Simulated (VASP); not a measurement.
# AlP in VASP: relaxing the cell with several functionals

Aim: the equilibrium cell of AlP built on the zincblende prototype with PBE, r2SCAN, PBEsol and LDA. The results are then set beside those of the unnamed code from the same starts.

Program: VASP 6.6.1. PAW datasets, plane waves, zero pressure. The values are computed, spin-unpolarised, and not measurements.

**Experimental background.**

A printed reference work, textbook reports, for a bulk crystal of AlP at 298 K: lattice constant a 5.4635 ± 0.0004 Å.

How close the calculation comes is told below.

### 1 Starting point

The symmetry is F-43m (No. 216, cubic); conventional cell a = 5.145 Å, 17.02 Å³ an atom. Around Al lie 4 P at 2.23 Å; around P lie 4 Al at 2.23 Å.

Coordinates:

```xyz
2
Lattice="0.0000 2.5724 2.5724 2.5724 0.0000 2.5724 2.5724 2.5724 0.0000" Properties=species:S:1:pos:R:3 pbc="T T T"
Al    0.0000    0.0000    0.0000
P     1.2862    1.2862    1.2862
```

### 2 Relaxation with PBE

The input, INCAR:

```
ENCUT = 600.000000
SIGMA = 0.020000
EDIFF = 1.00e-07
EDIFFG = -5.00e-03
GGA = PE
PREC = Accurate
IBRION = 2
ISIF = 3
ISMEAR = -1
NBANDS = 11
NELM = 120
NSW = 40
LASPH = .TRUE.
LCHARG = .FALSE.
LWAVE = .FALSE.
LREAL = .FALSE.
```

The input, KPOINTS:

```
KPOINTS created by Atomic Simulation Environment
0
Gamma
8 8 8
0 0 0
```

The input, POSCAR:

```
Al P
 1.0000000000000000
     0.0000000000000000    2.5724418594000000    2.5724418594000000
     2.5724418594000000    0.0000000000000000    2.5724418594000000
     2.5724418594000000    2.5724418594000000    0.0000000000000000
 Al  P
   1   1
Cartesian
  0.0000000000000000  0.0000000000000000  0.0000000000000000
  1.2862209297000000  1.2862209297000000  1.2862209297000000
```

Potentials: the recommended PBE PAW datasets, 8 valence electrons in the neutral cell.

Command:

```bash
mpirun -np 1 vasp_std
```

The first run moved the cell so far that it was started again from its end, on a fresh basis. The second run's POSCAR:

```
Al P
 1.0000000000000000
    -0.0000000000000000    2.7529484691588220    2.7529484691588220
     2.7529484691588220    0.0000000000000000    2.7529484691588220
     2.7529484691588220    2.7529484691588220    0.0000000000000000
 Al  P
   1   1
Cartesian
  0.0000000000000000  0.0000000000000000  0.0000000000000000
  1.3764742345794110  1.3764742345794110  1.3764742345794110
```

The files below are the second run's.

Printed to the terminal (iteration lines stand in OSZICAR):

```text
POSCAR found type information on POSCAR AlP
 POSCAR found :  2 types and       2 ions
 LDA part: xc-table for (Slater+PW92), standard interpolation
 POSCAR, INCAR and KPOINTS ok, starting setup
 FFT: planning ... GRIDC
 FFT: planning ... GRID_SOFT
 FFT: planning ... GRID
 WAVECAR not read
 WARNING: random wavefunctions but no delay for mixing, default for NELMDL
 entering main loop
 curvature:   0.00 expect dE= 0.000E+00 dE for cont linesearch  0.000E+00
 search vector abs. value=  0.206E-09
 reached required accuracy - stopping structural energy minimisation
```

OSZICAR:

```text
N       E                     dE             d eps       ncg     rms          rms(c)
DAV:   1     0.141833856109E+02    0.14183E+02   -0.33060E+03   638   0.627E+02
DAV:   2    -0.962555215449E+01   -0.23809E+02   -0.22713E+02   836   0.944E+01
DAV:   3    -0.107078200544E+02   -0.10823E+01   -0.10805E+01   808   0.196E+01
DAV:   4    -0.107189228211E+02   -0.11103E-01   -0.11102E-01   779   0.242E+00
DAV:   5    -0.107191362175E+02   -0.21340E-03   -0.21339E-03   802   0.318E-01    0.440E+00
DAV:   6    -0.104166292434E+02    0.30251E+00   -0.62396E-01   713   0.291E+00    0.278E+00
DAV:   7    -0.103765521775E+02    0.40077E-01   -0.21101E-01   757   0.186E+00    0.141E+00
DAV:   8    -0.103770269658E+02   -0.47479E-03   -0.14963E-02   732   0.596E-01    0.240E-01
DAV:   9    -0.103769416286E+02    0.85337E-04   -0.73476E-04   752   0.148E-01    0.993E-02
DAV:  10    -0.103771080352E+02   -0.16641E-03   -0.24834E-04   713   0.825E-02    0.126E-02
DAV:  11    -0.103771127959E+02   -0.47607E-05   -0.25159E-05   808   0.227E-02    0.730E-03
DAV:  12    -0.103771135753E+02   -0.77935E-06   -0.15383E-06   725   0.706E-03    0.199E-03
DAV:  13    -0.103771138733E+02   -0.29801E-06   -0.23529E-07   791   0.272E-03    0.155E-03
DAV:  14    -0.103771138074E+02    0.65938E-07   -0.14862E-08   418   0.623E-04
   1 F= -.10377114E+02 E0= -.10377114E+02  d E =-.103771E+02
```

OUTCAR, selected sections:

```text
k-points           NKPTS =     29   k-points in BZ     NKDIM =     29   number of bands    NBANDS=     11

   NELECT =       8.0000    total number of electrons

   dimension x,y,z NGX =    32 NGY =   32 NGZ =   32
   dimension x,y,z NGXF=    64 NGYF=   64 NGZF=   64

  energy-cutoff  :      600.00
  volume of cell :       41.73
      direct lattice vectors                 reciprocal lattice vectors
     0.000000000  2.752948469  2.752948469    -0.181623450  0.181623450  0.181623450
     2.752948469  0.000000000  2.752948469     0.181623450 -0.181623450  0.181623450
     2.752948469  2.752948469  0.000000000     0.181623450  0.181623450 -0.181623450

 k-points in reciprocal lattice and weights: KPOINTS created by Atomic Simulation Env
   0.00000000  0.00000000  0.00000000       0.002
   0.12500000  0.00000000  0.00000000       0.016
   0.25000000  0.00000000  0.00000000       0.016
   0.37500000  0.00000000  0.00000000       0.016
   0.50000000  0.00000000  0.00000000       0.008
   0.12500000  0.12500000  0.00000000       0.012
   0.25000000  0.12500000  0.00000000       0.047
   0.37500000  0.12500000  0.00000000       0.047
[... 21 more k-points ...]

 E-fermi :   4.7480

 k-point     1 :       0.0000    0.0000    0.0000
  band No.  band energies     occupation
      1      -7.0100      2.00000
      2       4.3530      2.00000
      3       4.3530      2.00000
      4       4.3530      2.00000
      5       7.4449      0.00000
      6       8.8792      0.00000
      7       8.8792      0.00000
      8       8.8792      0.00000
      9      13.1588      0.00000
     10      13.1588      0.00000
     11      14.4700      0.00000

 k-point     2 :       0.1250    0.0000    0.0000
  band No.  band energies     occupation
      1      -6.8426      2.00000
      2       3.1376      2.00000
      3       4.2082      2.00000
      4       4.2082      2.00000
      5       7.9162      0.00000
      6       9.1560      0.00000
      7       9.1560      0.00000
      8       9.3454      0.00000
      9      12.6799      0.00000
     10      12.6799      0.00000
     11      15.1207      0.00000

 k-point     3 :       0.2500    0.0000    0.0000
  band No.  band energies     occupation
      1      -6.3724      2.00000
      2       1.2243      2.00000
      3       3.9199      2.00000
      4       3.9199      2.00000
      5       7.5788      0.00000
      6       9.4660      0.00000
      7       9.4660      0.00000
      8      11.1288      0.00000
      9      12.6503      0.00000
     10      12.6503      0.00000
     11      14.6302      0.00000

 k-point     4 :       0.3750    0.0000    0.0000
  band No.  band energies     occupation
      1      -5.7446      2.00000
      2      -0.3758      2.00000
      3       3.6885      2.00000
      4       3.6885      2.00000
      5       7.2088      0.00000
      6       9.2993      0.00000
      7       9.2993      0.00000
      8      12.4171      0.00000
      9      14.0035      0.00000
     10      14.0035      0.00000
     11      14.8279      0.00000

 k-point     5 :       0.5000    0.0000    0.0000
  band No.  band energies     occupation
      1      -5.3923      2.00000
      2      -1.0640      2.00000
      3       3.6043      2.00000
      4       3.6043      2.00000
      5       7.0742      0.00000
      6       9.1650      0.00000
      7       9.1650      0.00000
      8      12.5577      0.00000
      9      15.8040      0.00000
     10      15.8040      0.00000
     11      15.9836      0.00000

 k-point     6 :       0.1250    0.1250    0.0000
  band No.  band energies     occupation
      1      -6.7864      2.00000
      2       3.2336      2.00000
      3       3.8948      2.00000
      4       3.8948      2.00000
      5       8.2719      0.00000
      6       8.5597      0.00000
      7       9.6463      0.00000
      8       9.6463      0.00000
      9      11.7778      0.00000
     10      13.4498      0.00000
     11      15.5382      0.00000

[... the tables of k-points 7 to 29 left out ...]

  Total        0.0000382      0.0000382      0.0000382      0.0000000      0.0000000      0.0000000
  in kB        0.0014677      0.0014677      0.0014677      0.0000000      0.0000000      0.0000000
  external PRESSURE =       0.0014677 kB  Pullay stress =       0.0000000 kB

 POSITION                                       TOTAL-FORCE (eV/Angst)
 -----------------------------------------------------------------------------------
      0.00000      0.00000      0.00000         0.000000      0.000000      0.000000
      1.37647      1.37647      1.37647        -0.000000     -0.000000     -0.000000
 -----------------------------------------------------------------------------------
    total drift:                               -0.000000     -0.000000     -0.000000

  FREE ENERGIE OF THE ION-ELECTRON SYSTEM (eV)
  ---------------------------------------------------
  free  energy   TOTEN  =       -10.3771138074 eV

  energy  without entropy=      -10.3771138074  energy(sigma->0) =      -10.37711381
```

CONTCAR

```
Al P
   1.00000000000000
     0.0000000000000000    2.7529484691588220    2.7529484691588220
     2.7529484691588220    0.0000000000000000    2.7529484691588220
     2.7529484691588220    2.7529484691588220    0.0000000000000000
  Al              P
     1     1
Direct
     0.0000000000000000    0.0000000000000000    0.0000000000000000
     0.2500000000000000    0.2500000000000000    0.2500000000000000

  0.00000000E+00  0.00000000E+00  0.00000000E+00
  0.00000000E+00  0.00000000E+00  0.00000000E+00
```

Hardware: 1 MPI rank of Intel Xeon Platinum 8488C, shared host.

|  | before | after | change |
| --- | --- | --- | --- |
| a (Å) | 5.145 | 5.506 | +7.02 % |
| volume (Å³/atom) | 17.023 | 20.864 | +22.56 % |
| shortest distance (Å) | 2.228 | 2.384 | +7.02 % |
| space group | F-43m | F-43m | same |

### 3 Relaxing with r2SCAN

This run has another start. The cell comes from an earlier relaxation with PBE in another program.

INCAR: that of step 2 with these lines changed.

```diff
@@ -4,3 +4,4 @@
 EDIFFG = -5.00e-03
-GGA = PE
+ALGO = Normal
+METAGGA = R2SCAN
 PREC = Accurate
```

KPOINTS is that of step 2.

The input, POSCAR:

```
Al P
 1.0000000000000000
     0.0000000000000000    2.7537906549114881    2.7537906549114881
     2.7537906549114881   -0.0000000000000000    2.7537906549114881
     2.7537906549114881    2.7537906549114881    0.0000000000000000
 Al  P
   1   1
Cartesian
  0.0000000000000000  0.0000000000000000 -0.0000000000000000
  1.3768953274557441  1.3768953274557441  1.3768953274557441
```

Command:

```bash
mpirun -np 1 vasp_std
```

Printed to the terminal (iteration lines stand in OSZICAR):

```text
POSCAR found type information on POSCAR AlP
 POSCAR found :  2 types and       2 ions
 -----------------------------------------------------------------------------
|                                                                             |
|                                                                             |
|     You enforced a specific xc type in the INCAR file but a different       |
|     I HOPE YOU KNOW WHAT YOU ARE DOING!                                     |
|                                                                             |
 -----------------------------------------------------------------------------

 LDA part: xc-table for (None), standard interpolation
 POSCAR, INCAR and KPOINTS ok, starting setup
 FFT: planning ... GRIDC
 FFT: planning ... GRID_SOFT
 FFT: planning ... GRID
 WAVECAR not read
 entering main loop
 curvature:   0.00 expect dE= 0.000E+00 dE for cont linesearch  0.000E+00
 search vector abs. value=  0.137E-01
 bond charge predicted
 trial-energy change:   -0.002453  1 .order   -0.002172   -0.013733    0.009389
 bond charge predicted
 curvature:  -0.30 expect dE=-0.749E-06 dE for cont linesearch -0.749E-06
 search vector abs. value=  0.253E-05
 reached required accuracy - stopping structural energy minimisation
```

OSZICAR:

```text
N       E                     dE             d eps       ncg     rms          rms(c)
DAV:   1     0.782323990402E+01    0.78232E+01   -0.35068E+03   638   0.653E+02
DAV:   2    -0.174917892182E+02   -0.25315E+02   -0.24132E+02   852   0.985E+01
DAV:   3    -0.186413724719E+02   -0.11496E+01   -0.11477E+01   802   0.204E+01
DAV:   4    -0.186525987366E+02   -0.11226E-01   -0.11225E-01   798   0.244E+00
DAV:   5    -0.186528135299E+02   -0.21479E-03   -0.21479E-03   799   0.320E-01    0.562E+00
DAV:   6    -0.171887389012E+02    0.14641E+01   -0.72267E-01   739   0.390E+00    0.375E+00
DAV:   7    -0.171982100809E+02   -0.94712E-02   -0.23613E-01   716   0.229E+00    0.193E+00
DAV:   8    -0.172056850238E+02   -0.74749E-02   -0.16539E-02   770   0.828E-01    0.225E-01
DAV:   9    -0.172055127201E+02    0.17230E-03   -0.71376E-04   770   0.145E-01    0.164E-01
DAV:  10    -0.172055654804E+02   -0.52760E-04   -0.15432E-04   730   0.105E-01    0.746E-02
DAV:  11    -0.172055732543E+02   -0.77738E-05   -0.87840E-06   743   0.235E-02    0.223E-02
DAV:  12    -0.172055759762E+02   -0.27219E-05   -0.20792E-07   811   0.324E-03    0.264E-03
DAV:  13    -0.172055764953E+02   -0.51907E-06   -0.82885E-08   474   0.132E-03    0.715E-04
DAV:  14    -0.172055764719E+02    0.23351E-07   -0.15400E-08   427   0.718E-04
   1 F= -.17205576E+02 E0= -.17205576E+02  d E =-.172056E+02
       N       E                     dE             d eps       ncg     rms          rms(c)
DAV:   1    -0.172149634458E+02   -0.93870E-02   -0.25614E-01   716   0.246E+00    0.679E-01
DAV:   2    -0.172094000447E+02    0.55634E-02   -0.19013E-02   749   0.708E-01    0.438E-01
DAV:   3    -0.172080898750E+02    0.13102E-02   -0.67680E-03   732   0.378E-01    0.147E-01
DAV:   4    -0.172080576191E+02    0.32256E-04   -0.19452E-04   743   0.853E-02    0.132E-01
DAV:   5    -0.172080319610E+02    0.25658E-04   -0.27424E-05   756   0.373E-02    0.807E-02
DAV:   6    -0.172080286391E+02    0.33219E-05   -0.28200E-05   768   0.382E-02    0.168E-02
DAV:   7    -0.172080293200E+02   -0.68092E-06   -0.10721E-06   721   0.710E-03    0.546E-03
DAV:   8    -0.172080296856E+02   -0.36562E-06   -0.41646E-08   506   0.176E-03    0.205E-03
DAV:   9    -0.172080296498E+02    0.35807E-07   -0.69521E-09   373   0.553E-04
   2 F= -.17208030E+02 E0= -.17208030E+02  d E =-.245318E-02
       N       E                     dE             d eps       ncg     rms          rms(c)
DAV:   1    -0.172109373395E+02   -0.29077E-02   -0.38424E-02   716   0.944E-01    0.263E-01
DAV:   2    -0.172100885397E+02    0.84880E-03   -0.29597E-03   741   0.278E-01    0.170E-01
DAV:   3    -0.172098639690E+02    0.22457E-03   -0.10197E-03   732   0.147E-01    0.540E-02
DAV:   4    -0.172098556487E+02    0.83202E-05   -0.29379E-05   734   0.331E-02    0.489E-02
DAV:   5    -0.172098492463E+02    0.64024E-05   -0.44509E-06   756   0.150E-02    0.296E-02
DAV:   6    -0.172098466604E+02    0.25859E-05   -0.39785E-06   772   0.142E-02    0.634E-03
DAV:   7    -0.172098465327E+02    0.12774E-06   -0.15451E-07   634   0.268E-03    0.195E-03
DAV:   8    -0.172098463929E+02    0.13971E-06   -0.80433E-09   373   0.742E-04    0.795E-04
DAV:   9    -0.172098463994E+02   -0.64578E-08   -0.14417E-09   358   0.263E-04
   3 F= -.17209846E+02 E0= -.17209846E+02  d E =-.426993E-02
```

OUTCAR, selected sections:

```text
k-points           NKPTS =     29   k-points in BZ     NKDIM =     29   number of bands    NBANDS=     11

   NELECT =       8.0000    total number of electrons

   dimension x,y,z NGX =    32 NGY =   32 NGZ =   32
   dimension x,y,z NGXF=    64 NGYF=   64 NGZF=   64

  energy-cutoff  :      600.00
  volume of cell :       40.97
      direct lattice vectors                 reciprocal lattice vectors
    -0.000000000  2.736102178  2.736102178    -0.182741713  0.182741713  0.182741713
     2.736102178  0.000000000  2.736102178     0.182741713 -0.182741713  0.182741713
     2.736102178  2.736102178  0.000000000     0.182741713  0.182741713 -0.182741713

 k-points in reciprocal lattice and weights: KPOINTS created by Atomic Simulation Env
   0.00000000  0.00000000  0.00000000       0.002
   0.12500000  0.00000000  0.00000000       0.016
   0.25000000  0.00000000  0.00000000       0.016
   0.37500000  0.00000000  0.00000000       0.016
   0.50000000  0.00000000  0.00000000       0.008
   0.12500000  0.12500000  0.00000000       0.012
   0.25000000  0.12500000  0.00000000       0.047
   0.37500000  0.12500000  0.00000000       0.047
[... 21 more k-points ...]

 E-fermi :   4.7742

 k-point     1 :       0.0000    0.0000    0.0000
  band No.  band energies     occupation
      1      -7.6037      2.00000
      2       4.3460      2.00000
      3       4.3460      2.00000
      4       4.3460      2.00000
      5       8.2874      0.00000
      6       9.3124      0.00000
      7       9.3124      0.00000
      8       9.3124      0.00000
      9      13.6487      0.00000
     10      13.6487      0.00000
     11      15.4939      0.00000

 k-point     2 :       0.1250    0.0000    0.0000
  band No.  band energies     occupation
      1      -7.4252      2.00000
      2       3.1350      2.00000
      3       4.1949      2.00000
      4       4.1949      2.00000
      5       8.6022      0.00000
      6       9.6075      0.00000
      7       9.6075      0.00000
      8       9.9446      0.00000
      9      13.1698      0.00000
     10      13.1698      0.00000
     11      16.1107      0.00000

 k-point     3 :       0.2500    0.0000    0.0000
  band No.  band energies     occupation
      1      -6.9235      2.00000
      2       1.1340      2.00000
      3       3.8920      2.00000
      4       3.8920      2.00000
      5       8.1706      0.00000
      6       9.9216      0.00000
      7       9.9216      0.00000
      8      11.9063      0.00000
      9      13.1762      0.00000
     10      13.1762      0.00000
     11      15.4827      0.00000

 k-point     4 :       0.3750    0.0000    0.0000
  band No.  band energies     occupation
      1      -6.2526      2.00000
      2      -0.5626      2.00000
      3       3.6475      2.00000
      4       3.6475      2.00000
      5       7.7849      0.00000
      6       9.7173      0.00000
      7       9.7173      0.00000
      8      13.1765      0.00000
      9      14.6485      0.00000
     10      14.6485      0.00000
     11      15.7931      0.00000

 k-point     5 :       0.5000    0.0000    0.0000
  band No.  band energies     occupation
      1      -5.8754      2.00000
      2      -1.2956      2.00000
      3       3.5584      2.00000
      4       3.5584      2.00000
      5       7.6466      0.00000
      6       9.5669      0.00000
      7       9.5669      0.00000
      8      13.2770      0.00000
      9      16.4930      0.00000
     10      16.4930      0.00000
     11      17.0568      0.00000

 k-point     6 :       0.1250    0.1250    0.0000
  band No.  band energies     occupation
      1      -7.3652      2.00000
      2       3.2621      2.00000
      3       3.8658      2.00000
      4       3.8658      2.00000
      5       8.7009      0.00000
      6       9.3439      0.00000
      7      10.1304      0.00000
      8      10.1304      0.00000
      9      12.2649      0.00000
     10      13.9603      0.00000
     11      16.5895      0.00000

[... the tables of k-points 7 to 29 left out ...]

  Total        0.0059092      0.0059092      0.0059092     -0.0000000      0.0000000     -0.0000000
  in kB        0.2311066      0.2311066      0.2311066     -0.0000000      0.0000000     -0.0000000
  external PRESSURE =       0.2311066 kB  Pullay stress =       0.0000000 kB

 POSITION                                       TOTAL-FORCE (eV/Angst)
 -----------------------------------------------------------------------------------
      0.00000      0.00000      0.00000        -0.000000     -0.000000     -0.000000
      1.36805      1.36805      1.36805         0.000000      0.000000      0.000000
 -----------------------------------------------------------------------------------
    total drift:                                0.000001      0.000001      0.000001

  FREE ENERGIE OF THE ION-ELECTRON SYSTEM (eV)
  ---------------------------------------------------
  free  energy   TOTEN  =       -17.2098463994 eV

  energy  without entropy=      -17.2098463994  energy(sigma->0) =      -17.20984640
```

CONTCAR

```
Al P
   1.00000000000000
    -0.0000000000000000    2.7361021776166656    2.7361021776166656
     2.7361021776166656    0.0000000000000000    2.7361021776166656
     2.7361021776166656    2.7361021776166656    0.0000000000000000
  Al              P
     1     1
Direct
     0.0000000000000000    0.0000000000000000    0.0000000000000000
     0.2500000000000000    0.2500000000000000    0.2500000000000000

  0.00000000E+00  0.00000000E+00  0.00000000E+00
  0.00000000E+00  0.00000000E+00  0.00000000E+00
```

Hardware: 1 MPI rank of Intel Xeon Platinum 8488C, shared host.

The path of the relaxation:

| step | energy change (meV/atom) | largest force (eV/Å) | pressure (GPa) | volume (Å³/atom) |
| --- | --- | --- | --- | --- |
| 1 | 0.0 | 0.0000 | -1.67 | 20.883 |
| 2 | -1.2 | 0.0000 | 1.18 | 20.232 |
| 3 | -2.1 | 0.0000 | 0.02 | 20.483 |

```
                       before   after   change
                a (Å)   5.508   5.472  -0.64 %
     volume (Å³/atom)  20.883  20.483  -1.91 %
shortest distance (Å)   2.385   2.370  -0.64 %
          space group   F-43m   F-43m     same
```

[end of part 1 of 2]

Wall time of the runs with 2 atoms in the input: PBE relaxation, 11 s; LDA relaxation, 16 s; PBEsol relaxation, 21 s; r2SCAN relaxation, 79 s. They ran on one MPI rank of Intel Xeon Platinum 8488C. This isn't a like-for-like benchmark. The machines were shared with other jobs.
